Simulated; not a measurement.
**Calculated with an electronic-structure code: VIr₃, relaxation**

Launch command:

```bash
dft run input.yaml --threads 1 --pin off --max-ram 2560MiB --backend cpu --events-out ev --progress --plain --runs-dir out
```

The input file (plane waves):

```yaml
crystal:
  lattice:
    - [3.777028, 0.0, 0.0]
    - [0.0, 3.777028, 0.0]
    - [0.0, 0.0, 3.777028]
  atoms:
    - { symbol: V, position: [0.0, 0.0, 0.0] }
    - { symbol: Ir, position: [0.0, 0.5, 0.5] }
    - { symbol: Ir, position: [0.5, 0.0, 0.5] }
    - { symbol: Ir, position: [0.5, 0.5, 0.0] }
  symmetry: { tolerance: 0.0003 }
kpoints:
  mp_grid: { grid: [5, 5, 5], shift: [0, 0, 0] }
magnetization:
  spin_polarized: false
scf:
  occupations: { method: methfessel_paxton, width: 0.025 }
hamiltonian:
  pseudopotentials: { kind: paw }
  xc: pbe
basis:
  ecutwfc: 420
output:
  forces: true
  stress: true
  eigenvalues: true
relax:
  max_steps: 40
  cell: {}
```

Origin of the cell: a known structure type with other elements, at an estimated volume, so it need not be a known compound.

Output (shortened):

```
Pseudopotentials: kind: paw
Pseudopotential: V, paw, valence charge 13, recommended cutoff 420 eV (normal), V.paw
Pseudopotential: Ir, paw, valence charge 17, recommended cutoff 420 eV (normal), Ir.paw
Functional definition: PBE
  exchange = pbe_x(kappa = kappa, mu = beta*pi^2/3)
  correlation = pbe_c(beta = beta)
Crystal: 4 atoms, lattice volume = 53.883 Å³
Basis set: ecut = 420 eV, 1021 PW (Γ), exchange–correlation on 54×54×54 points (8 copies of the dense FFT grid, shifted against one another)
Bands: 39, of which v1, the nominal top of the filled ones, is band 32 counted from 1 (31 counted from 0)
Symmetry: 48 space group operations
Space group: Pm-3m (ITA 221), of the structure as read, at distance tolerance 1.1e-3 Å
k-points: 10 of 125
[… 4 lines left out …]
Initial density: superposition of atomic densities (neutral atoms: chi_scale 0, normalization atom), corrected by the library's trained network
Functional: x = pbe(κ = 0.804, μ = 0.219515), c = pbe(β = 0.066725)
SCF iter   1: F=—  HF=-38720.145623 eV  Δρ=1.47e-2  dr2=1.49e-1
SCF iter   2: F=—  HF=-38720.138086 eV  S|Δr|=    0.00e0  Δρ=6.61e-3  dr2=2.88e-2  defer=1
SCF iter   3: F=—  HF=-38720.136571 eV  S|Δr|=    0.00e0  Δρ=1.57e-3  dr2=4.26e-4  defer=19
SCF iter   4: F=—  HF=-38720.136580 eV  S|Δr|=    0.00e0  Δρ=4.04e-4  dr2=1.09e-4  defer=19
SCF iter   5: F=—  HF=-38720.136581 eV  S|Δr|=    0.00e0  Δρ=1.08e-4  dr2=8.56e-6  defer=19
SCF iter   6: F=—  HF=-38720.136564 eV  S|Δr|=    0.00e0  Δρ=2.06e-5  dr2=2.93e-7  defer=19
SCF iter   7: F=-38720.136564 eV  HF=-38720.136564 eV  S|Δr|=    0.00e0  Δρ=3.73e-6  dr2=6.26e-9
relax step   1: F+E_penalty+E_count = -38720.136564 eV  Δ(F+E_penalty+E_count) = +0.000e0 eV  max|allowed force component| = 0.0 eV/Å  Δτ_max = 0.0000 Å  P = +16.132 GPa  Ω = 53.883 Å³  (7 SC […]
relax step   2: F+E_penalty+E_count = -38720.093241 eV  Δ(F+E_penalty+E_count) = +4.332e-2 eV  max|allowed force component| = 0.0 eV/Å  Δτ_max = 0.0000 Å  P = -15.346 GPa  Ω = 59.554 Å³  ener […]
relax step   3: F+E_penalty+E_count = -38720.253934 eV  Δ(F+E_penalty+E_count) = -1.174e-1 eV  max|allowed force component| = 0.0 eV/Å  Δτ_max = 0.0000 Å  P = -1.501 GPa  Ω = 56.648 Å³  energ […]
relax step   4: F+E_penalty+E_count = -38720.255331 eV  Δ(F+E_penalty+E_count) = -1.397e-3 eV  max|allowed force component| = 0.0 eV/Å  Δτ_max = 0.0000 Å  P = -0.126 GPa  Ω = 56.401 Å³  energ […]
relax step   5: F+E_penalty+E_count = -38720.255353 eV  Δ(F+E_penalty+E_count) = -2.175e-5 eV  max|allowed force component| = 0.0 eV/Å  Δτ_max = 0.0000 Å  P = +0.001 GPa  Ω = 56.379 Å³  energ […]
relax step   6: F+E_penalty+E_count = -38720.256629 eV  Δ(F+E_penalty+E_count) = -1.276e-3 eV  max|allowed force component| = 0.0 eV/Å  Δτ_max = 0.0000 Å  P = -0.026 GPa  Ω = 56.379 Å³  stress off target by 2.63e-2 GPa […]
SCF 6 converged in 5 iterations: F = -38720.256629 eV  dr2 = 5.65e-12
basis re-selected at this cell: Δ(F+E_penalty+E_count) = -1.276e-3 eV, ΔP = -0.027 GPa vs the last step (what re-selecting the basis moved, of the pressure what is left beyond the Pulay corre […]
SCF converged after 5 iterations
Stability not checked: this state was not tested for a lower state beside it, because cold or Methfessel-Paxton smearing, or corrected tetrahedra, fill the levels in a way that the test cannot read (fill_not_monotonic; […]
Free energy (F): -38720.256629 eV
Harris-Foulkes:  -38720.256629 eV  (|F-HF|=7.28e-12)
Internal energy: -38720.255500 eV  (E = F + TS)
E sigma→0 (E₀):  -38720.256347 eV
Entropy (-TS):   -0.001129 eV (-0.282 meV/atom)
Fermi energy:    23.399333 eV
--- Per-component energies (eV) ---
  E_band       = -431.372676
  E_kinetic    = 2202.941186
  E_local      = -4173.974548  (includes V_loc(G=0)·N_el)
  E_nonlocal   = 169.696525
  E_hartree    = 1663.791542
  E_xc         = -935.198286
  E_vxc        = -1066.798421  (∫ρ·V_xc dr)
  E_paw        = -28781.287676  (= ΣΔE_a)
  E_vpaw       = -890.821012  (= ΣTr[D̂ρ^β])
  E_aug_tail   = 0.000407  (compensation charges beyond the density's cutoff)
  E_ewald      = -8866.224650
  E_smearing   = -0.001129  (= −TS)
  Σ components = -38720.256629   (vs F -38720.256629, Δ=0.00e0)
--- Forces (eV/Å), atoms counted from 1 ---
  atom   1  V      0.000000     0.000000    -0.000000
  atom   2  Ir     0.000000     0.000000     0.000000
  atom   3  Ir    -0.000000    -0.000000     0.000000
  atom   4  Ir     0.000000    -0.000000     0.000000
  max |Σ_I F_I| component: 0.0 eV/Å
--- Stress (GPa, compression-positive) ---
       -0.026270       0.000000       0.000000
        0.000000      -0.026270      -0.000000
        0.000000      -0.000000      -0.026270
  P = ⅓ Tr σ = -0.0263 GPa (-0.263 kbar)
--- Relaxed structure (5 steps of the walk, 4 accepted, 1 SCFs on fresh bases) ---
  F+E_penalty+E_count = -38720.256629 eV   max|allowed force component| = 0.0 eV/Å   (the final SCF, on the basis selected at the relaxed cell)
  cell:  # Å, volume = 56.3787 Å³
    - [3.834467, 0.0, 0.0]
    - [0.0, 3.834467, 0.0]
    - [0.0, 0.0, 3.834467]
  atoms:
    - { symbol: V, position: [0.0, 0.0, 0.0] }
    - { symbol: Ir, position: [0.0, 0.5, 0.5] }
    - { symbol: Ir, position: [0.5, 0.0, 0.5] }
    - { symbol: Ir, position: [0.5, 0.5, 0.0] }
```

Caveats: no spin polarisation, so a magnetic state may lie lower; no spin-orbit coupling, though heavy elements are present; the k mesh is coarse if the cell is a metal; the relaxation held the start's symmetry, so the end may be a saddle point.

Time: 5.3 s of wall time on 1 CPU thread(s) of a shared host, from the program's own first density.
